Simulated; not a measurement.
## Is this Be5ZnO6 structure stable?

The cell was found from a structure generator's guess, not taken from experiment.

Method: DFT PBE, scalar-relativistic, plane waves, PAW. Plane waves to 420 eV, a 6×6×6 mesh through Γ for the 12-atom cell and 0.02 eV Gaussian smearing; no spin polarisation.

```
Be Zn O
1.0
     4.86579    0.00000    0.00000
    -2.43289    4.21389    0.00000
     0.00000    0.00000    4.53528
Be Zn O
5 1 6
Direct
  0.66667 0.33333 0.49473
  0.33333 0.66667 0.49473
  0.00000 0.34726 0.00220
  0.65274 0.65274 0.00220
  0.34726 0.00000 0.00220
  0.00000 0.00000 0.49466
  0.66667 0.33333 0.86767
  0.33333 0.66667 0.86767
  0.00000 0.00000 0.93105
  0.00000 0.38297 0.36430
  0.61703 0.61703 0.36430
  0.38297 0.00000 0.36430
```

Energies over the elements count from the elements' standard structures at the same level (O₂ as a molecule), with no fitted energy shifts.

Task: These tests were run: energy against the elements; random kick, then relaxation without symmetry; phonons at Γ. What do they show?

Result:

| test | result |
| --- | --- |
| energy against the elements | −2.475 eV/atom |
| random kick, then relaxation without symmetry | returns |
| phonons at Γ | lowest optical mode 207 cm⁻¹ |

It fails none of these tests. Whether a mixture of other phases lies lower isn't tested here. Phonons away from Γ weren't computed.

The kick test ran on a coarse mesh. The run for the phonons used a 6×6×6 k mesh.

Wall-clock times, where recorded: PBE single point (12 atoms), 15 s; PBE cell relaxation (2 runs, 12 atoms), 69 s to 3.1 min each; PBE phonon run, 22 min. They ran on one thread of Intel Xeon at 2.5 GHz (Skylake/Cascade Lake). The times give a sense of scale, and aren't a controlled comparison. The hosts were shared, and the program was a development build.
